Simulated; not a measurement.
Input

```yaml
crystal:
  lattice:
    - [-2.8726093504, 2.9466372692, 1.1780593062]
    - [2.9466372692, -2.8726093504, 1.1780593062]
    - [1.5363669885, 1.5363669885, -1.0424770372]
  atoms:
    - { symbol: Fe, position: [0.0021231247, 0.9978768753, 1.0], spin: 2.007 }
    - { symbol: Fe, position: [0.7478768753, 0.2521231247, 0.5], spin: -2.007 }
hamiltonian:
  xc: rpbe
  pseudopotentials:
    kind: paw
    paw:
      Fe: "pseudopotentials/Fe.paw"
basis:
  ecutwfc: 420
  fft_grid_basis: typed
kpoints:
  mp_grid: { grid: [16, 16, 15], shift: [0, 0, 0] }
magnetization:
  spin_polarized: true
scf:
  occupations: { method: fermi_dirac, width: 0.05 }
  lower_state_search: "off"
output:
  stress: true
```

and its output:

```
Engine: dft, aarch64-unknown-linux-gnu
Pseudopotentials: kind: paw
Pseudopotential: Fe, paw, valence charge 16, recommended cutoff 420 eV (normal) 
Functional definition: RPBE
  parameter kappa = 0.804
  parameter beta = 0.06672455060314922
  exchange = rpbe_x(kappa = kappa, mu = beta*pi^2/3)
  correlation = pbe_c(beta = beta)
Crystal: 2 atoms, lattice volume = 21.514 Å³
Basis set: ecut = 420 eV, 411 PW (Γ)
Bands: 23, of which v1, the nominal top of the filled ones, is band 16 counted from 1 (15 counted from 0)
Symmetry: 2 space group operations
Space group: C2 (ITA 5), of the structure as read, at distance tolerance 2.8e-5 Å
Magnetic group: BNS 15.88 (UNI 95), of the structure as read, at distance tolerance 2.8e-5 Å
k-points: 1025 of 3840 (time reversal used)
Non-local potential: Fe, projectors of the file, l = 0: 3, l = 1: 2, l = 2: 3, l = 3: 1
PAW form: soft (Blöchl's): semilocal exchange-correlation on the pseudo side does not see the compensation charge
PAW frozen core: Fe, regenerated for the run's functional, and the local potential with it (the file was generated under x = pbe(κ = 0.804, μ = 0.2195149727645171), c = pbe(β = 0.06672455060314922))
PAW one-centre angular grid: Fe, 590 points (default); XC on 64 Gauss nodes
Initial density: superposition of atomic densities (chi_scale 0.1, normalization cell)
Starting moments: Σ|m| = 4.014 μB on 2 of 2 sites
Starting magnetic order: antiferromagnet; an inversion exchanges its spin sublattices: spin-degenerate at every k-point
Initial wavefunctions: pseudopotential atomic-orbital guess
Functional: x = rpbe, c = pbe(β = 0.06672455060314922)
iter 1 solved again at ethr=2.97e-3 eV; its pass at ethr=3.10e-3 eV (dr2=9.52e-1 eV) is discarded
SCF iter   1: F=—  HF=-8969.960806 eV  |F-HF|=—  |Δ(HF+E_count)|=         —  Δρ=4.92e-2 (↑4.92e-2 ↓4.92e-2)  dr2=9.53e-1  dr2_m=1.10e-1  M=-0.000 μB ∫|m|=3.442 μB  β_m=0.30  ethr=2.97e-3  ⟨swp⟩=1.1  Hψ=247147  notcnv=0
SCF iter   2: F=—  HF=-8969.879698 eV  |F-HF|=—  |Δ(HF+E_count)|=   8.11e-2  Δρ=2.46e-2 (↑2.46e-2 ↓2.46e-2)  dr2=2.01e-1  dr2_m=4.51e-2  M=0.000 μB ∫|m|=3.488 μB  β_m=0.30  ethr=2.97e-3  ⟨swp⟩=2.0  Hψ=60172  notcnv=0
SCF iter   3: F=—  HF=-8969.854780 eV  |F-HF|=—  |Δ(HF+E_count)|=   2.49e-2  Δρ=1.22e-2 (↑1.22e-2 ↓1.22e-2)  dr2=1.39e-2  dr2_m=2.39e-2  M=-0.000 μB ∫|m|=3.505 μB  β_m=0.30  ethr=6.29e-4  ⟨swp⟩=2.3  Hψ=74173  notcnv=0  defer=468
SCF iter   4: F=—  HF=-8969.869461 eV  |F-HF|=—  |Δ(HF+E_count)|=   1.47e-2  Δρ=9.00e-3 (↑9.00e-3 ↓9.00e-3)  dr2=9.04e-4  dr2_m=1.52e-2  M=0.000 μB ∫|m|=3.506 μB  β_m=0.30  ethr=4.33e-5  ⟨swp⟩=2.4  Hψ=81057  notcnv=0  defer=824
SCF iter   5: F=—  HF=-8969.889503 eV  |F-HF|=—  |Δ(HF+E_count)|=   2.00e-2  Δρ=7.10e-3 (↑7.09e-3 ↓7.10e-3)  dr2=6.80e-4  dr2_m=9.59e-3  M=-0.000 μB ∫|m|=3.511 μB  β_m=1.00  ethr=2.83e-6  ⟨swp⟩=2.0  Hψ=93134  notcnv=0  defer=904
SCF iter   6: F=—  HF=-8969.905172 eV  |F-HF|=—  |Δ(HF+E_count)|=   1.57e-2  Δρ=2.03e-3 (↑1.84e-3 ↓2.03e-3)  dr2=2.89e-4  dr2_m=5.99e-4  M=0.000 μB ∫|m|=3.528 μB  β_m=1.00  ethr=2.13e-6  ⟨swp⟩=2.0  Hψ=93067  notcnv=0  defer=978
SCF iter   7: F=—  HF=-8969.909098 eV  |F-HF|=—  |Δ(HF+E_count)|=   3.93e-3  Δρ=1.21e-3 (↑1.21e-3 ↓1.04e-3)  dr2=3.98e-4  dr2_m=8.28e-5  M=-0.000 μB ∫|m|=3.533 μB  β_m=1.00  ethr=9.02e-7  ⟨swp⟩=2.0  Hψ=70930  notcnv=0  defer=978
SCF iter   8: F=—  HF=-8969.912124 eV  |F-HF|=—  |Δ(HF+E_count)|=   3.03e-3  Δρ=7.13e-4 (↑7.13e-4 ↓6.95e-4)  dr2=1.20e-4  dr2_m=2.86e-5  M=-0.000 μB ∫|m|=3.534 μB  β_m=0.30  ethr=9.02e-7  ⟨swp⟩=2.4  Hψ=71254  notcnv=0  defer=978
Mixer restart at iter 8: flushing history
spin-set hold released at iteration 8 (site moments contracting): the magnetisation degrees of freedom join the quasi-Newton model from the next iteration; the mixer history was flushed
SCF iter   9: F=—  HF=-8969.914131 eV  |F-HF|=—  |Δ(HF+E_count)|=   2.01e-3  Δρ=7.44e-4 (↑7.16e-4 ↓7.44e-4)  dr2=1.55e-4  dr2_m=4.95e-5  M=-0.001 μB ∫|m|=3.533 μB  β_m=0.65  ethr=3.76e-7  ⟨swp⟩=2.6  Hψ=72870  notcnv=0  defer=978
SCF iter  10: F=—  HF=-8969.927678 eV  |F-HF|=—  |Δ(HF+E_count)|=   1.35e-2  Δρ=1.62e-2 (↑1.62e-2 ↓1.51e-2)  dr2=2.59e-1  dr2_m=5.78e-4  M=0.023 μB ∫|m|=3.526 μB  β_m=0.31  ethr=3.76e-7  ⟨swp⟩=2.9  Hψ=99902  notcnv=0  defer=999  recentre
SCF iter  11: F=—  HF=-8969.916748 eV  |F-HF|=—  |Δ(HF+E_count)|=   1.09e-2  Δρ=9.13e-4 (↑7.03e-4 ↓9.13e-4)  dr2=2.65e-4  dr2_m=7.69e-5  M=-0.001 μB ∫|m|=3.532 μB  β_m=0.42  ethr=3.76e-7  ⟨swp⟩=2.5  Hψ=102539  notcnv=0  defer=1117
SCF iter  12: F=—  HF=-8969.916921 eV  |F-HF|=—  |Δ(HF+E_count)|=   1.73e-4  Δρ=5.05e-4 (↑5.05e-4 ↓4.98e-4)  dr2=5.34e-5  dr2_m=3.01e-5  M=0.000 μB ∫|m|=3.529 μB  β_m=0.40  ethr=3.76e-7  ⟨swp⟩=2.5  Hψ=78595  notcnv=0  defer=1138
SCF iter  13: F=—  HF=-8969.916935 eV  |F-HF|=—  |Δ(HF+E_count)|=   1.41e-5  Δρ=1.43e-4 (↑1.13e-4 ↓1.43e-4)  dr2=2.28e-6  dr2_m=2.57e-6  M=-0.000 μB ∫|m|=3.529 μB  β_m=0.48  ethr=1.67e-7  ⟨swp⟩=2.7  Hψ=75171  notcnv=0  defer=1165
SCF iter  14: F=—  HF=-8969.916936 eV  |F-HF|=—  |Δ(HF+E_count)|=   9.96e-7  Δρ=1.15e-4 (↑1.15e-4 ↓8.52e-5)  dr2=2.73e-7  dr2_m=1.94e-6  M=0.000 μB ∫|m|=3.528 μB  β_m=0.74  ethr=7.13e-9  ⟨swp⟩=2.5  Hψ=73328  notcnv=0  defer=1165
SCF iter  15: F=—  HF=-8969.916937 eV  |F-HF|=—  |Δ(HF+E_count)|=   1.17e-6  Δρ=5.94e-5 (↑5.94e-5 ↓5.58e-5)  dr2=6.70e-7  dr2_m=3.14e-7  M=0.000 μB ∫|m|=3.526 μB  β_m=0.75  ethr=3.13e-10  ⟨swp⟩=4.4  Hψ=158117  notcnv=0
SCF iter  16: F=—  HF=-8969.916937 eV  |F-HF|=—  |Δ(HF+E_count)|=   5.27e-8  Δρ=2.34e-5 (↑2.34e-5 ↓2.16e-5)  dr2=1.24e-7  dr2_m=5.22e-8  M=0.000 μB ∫|m|=3.525 μB  β_m=0.74  ethr=8.52e-10  ⟨swp⟩=2.4  Hψ=74515  notcnv=0  defer=1304
SCF iter  17: F=-8969.916937 eV  HF=-8969.916937 eV  |F-HF|=1.54e-8  |Δ(HF+E_count)|=   1.12e-8  Δρ=4.19e-6 (↑4.19e-6 ↓3.45e-6)  dr2=1.93e-8  dr2_m=1.07e-9  M=0.000 μB ∫|m|=3.525 μB  ethr=3.13e-10  ⟨swp⟩=4.0  Hψ=148645  notcnv=0
SCF 1 converged in 17 iterations: F = -8969.916937 eV  dr2 = 1.93e-8
SCF converged after 17 iterations
Magnetization: 0.0000 μB (16.0000 up, 16.0000 down)
Absolute magnetization: 3.5248 μB (∫|ρ↑−ρ↓|, with the PAW one-centre terms)
Spin contamination: 1.4236 ħ² per cell (⟨S²⟩ above its minimum at these occupations)
Per-site moments (μB) at R_I (Å): [(1.6981257057398262, 0.9728578946483948), (-1.6981203720690308, 0.9728578946483948)]
Free energy (F): -8969.916937 eV
Harris-Foulkes:  -8969.916937 eV  (|F-HF|=1.54e-8)
Internal energy: -8969.893127 eV  (E = F + TS)
E sigma→0 (E₀):  -8969.905032 eV
Entropy (-TS):   -0.023810 eV (-11.905 meV/atom)
Fermi energy:    20.112549 eV
--- Per-component energies (eV) ---
  E_band       = -385.168801
  E_kinetic    = 705.931121
  E_local      = -4008.462280  (includes V_loc(G=0)·N_el)
  E_nonlocal   = 431.798259
  E_hartree    = 1692.826563
  E_xc         = -237.662767
  E_vxc        = -305.778347  (∫ρ·V_xc dr)
  E_paw        = -2740.352495  (= ΣΔE_a)
  E_vpaw       = -594.313528  (= ΣTr[D̂ρ^β])
  E_aug_tail   = 0.001909  (compensation charges beyond the density's cutoff)
  E_ewald      = -4813.877201
  E_core_change = -0.096238  (= ΣΔE_core)
  E_smearing   = -0.023810  (= −TS)
  E_closure    = 0.000000  (closes the sum)
  Σ components = -8969.916937   (vs F -8969.916937, Δ=0.00e0)
--- Stress (GPa, compression-positive) ---
       13.478806       0.786829      -0.996131
        0.786829      13.478806      -0.996131
       -0.996010      -0.996010      17.360193
  P = ⅓ Tr σ = 14.7726 GPa (147.726 kbar)
```

Launched by

```sh
dft run input.yaml --threads 2 --pin off --max-ram 5120MiB --backend cpu --events-out ev --progress --plain --runs-dir out
```

On 2 threads of Arm Neoverse V2 (shared host) this took about 86 s of wall time and 170 s of CPU time, with 1.1 GiB at the peak.
